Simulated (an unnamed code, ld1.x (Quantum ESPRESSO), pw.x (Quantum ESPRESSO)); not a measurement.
# palladium: does the ultrasoft potential hold in the solid?

- Element: Pd
- Generator: ld1.x (Quantum ESPRESSO) 7.5
- Type: ultrasoft
- Functional: PBEsol
- Relativity: scalar-relativistic
- Frozen core: [Ar] 3d10
- Valence charge: 18
- Reference configuration: 4s2 4p6 4d10 5s0
- Partial waves: 4s (bound): rcut 1.30, rcutus 1.75 bohr; 5s (bound, empty): rcut 1.30, rcutus 1.75 bohr; 4p (bound): rcut 1.30, rcutus 1.60 bohr; 4p channel at -2.1 Ry: rcut 1.30, rcutus 1.60 bohr; 4d (bound): rcut 1.90, rcutus 2.05 bohr; 4d channel at 0.8 Ry: rcut 1.90, rcutus 2.05 bohr
- Local potential: all-electron potential smoothed inside 2.00 bohr (lloc = -1)
- Core correction: Bessel-smoothed model core inside 1.12 bohr
- Augmentation charge: PSQ, radius 1.35 bohr

Atomic tests: cutoffs needed: 35 Ry and 60 Ry (the cutoffs (Ry, on a coarse ladder) from which the occupation-weighted sum of valence levels, in a spherical-Bessel basis at the reference potential, stays within 10 and 1 mRy of its value at 400 Ry); ghost test: no extra level below or beside the all-electron valence levels (s, p, d, f tested) (spherical-Bessel basis up to 400 Ry, 20 bohr box); largest excitation error: -198 meV (all-electron minus pseudo) for 4s2 4p5 4d10 5s0, out of 7 test configurations.

Crystal test: fcc Pd in pw.x 7.5, no spin, 15³ k-points, Fermi–Dirac smearing 0.01 Ry, cutoffs 75/600 Ry. The lattice is a test structure that the element need not adopt, and mesh and smearing are coarse.

pw.x input:

```
&control
  calculation='scf', prefix='x', pseudo_dir='./', outdir='./tmp', tstress=.true., disk_io='low'
/
&system
  ibrav=0, nat=1, ntyp=1, ecutwfc=75, ecutrho=600, nbnd=17,
  occupations='smearing', smearing='fd', degauss=0.01
/
&electrons
  conv_thr=1e-09, mixing_beta=0.4, electron_maxstep=70
/
ATOMIC_SPECIES
Pd 1.0 Pd.UPF
CELL_PARAMETERS angstrom
  0.00000000 1.94111673 1.94111673
  1.94111673 0.00000000 1.94111673
  1.94111673 1.94111673 0.00000000
ATOMIC_POSITIONS crystal
Pd 0.0000 0.0000 0.0000
K_POINTS automatic
15 15 15 0 0 0
```

```bash
pw.x < Pd.scf.in > Pd.scf.out
```

Problem. How does the run end?

Solution. It converges; the pressure is 0.97 GPa against -0.59 GPa from all-electron LAPW.  The log shows:

```
     number of Kohn-Sham states=           17
     kinetic-energy cutoff     =      75.0000  Ry
     charge density cutoff     =     600.0000  Ry
     scf convergence threshold =      1.0E-09
     Exchange-correlation= PBESOL
     number of k points=   120  Fermi-Dirac smearing, width (Ry)=  0.0100
     iteration #  1     ecut=    75.00 Ry     beta= 0.40
     total energy              =    -258.33028673 Ry
     estimated scf accuracy    <       0.27714215 Ry
     iteration #  2     ecut=    75.00 Ry     beta= 0.40
     total energy              =    -258.38740312 Ry
     estimated scf accuracy    <       0.00494694 Ry
     iteration #  3     ecut=    75.00 Ry     beta= 0.40
     total energy              =    -258.38843413 Ry
     estimated scf accuracy    <       0.00222688 Ry
     iteration #  4     ecut=    75.00 Ry     beta= 0.40
     total energy              =    -258.38827356 Ry
     estimated scf accuracy    <       0.00129518 Ry
     iteration #  5     ecut=    75.00 Ry     beta= 0.40
     total energy              =    -258.38856141 Ry
     estimated scf accuracy    <       0.00003416 Ry
     iteration #  6     ecut=    75.00 Ry     beta= 0.40
     total energy              =    -258.38856526 Ry
     estimated scf accuracy    <       0.00000166 Ry
     iteration #  7     ecut=    75.00 Ry     beta= 0.40
     total energy              =    -258.38856547 Ry
     estimated scf accuracy    <       0.00000018 Ry
     iteration #  8     ecut=    75.00 Ry     beta= 0.40
     the Fermi energy is    19.8643 ev
!    total energy              =    -258.38856552 Ry
     estimated scf accuracy    <          7.7E-10 Ry
     smearing contrib. (-TS)   =      -0.00732356 Ry
     The total energy is F=E-TS. E is the sum of the following terms:
     one-electron contribution =     -80.41921139 Ry
     hartree contribution      =      51.89020378 Ry
     xc contribution           =     -27.36820702 Ry
     ewald contribution        =    -202.48402733 Ry
     convergence has been achieved in   8 iterations
          total   stress  (Ry/bohr**3)                   (kbar)     P=        9.71
```

Timing: one of the runs behind this took 2.1 s of wall time on one thread of Arm Neoverse V1. The machine was shared, so the time is rough.
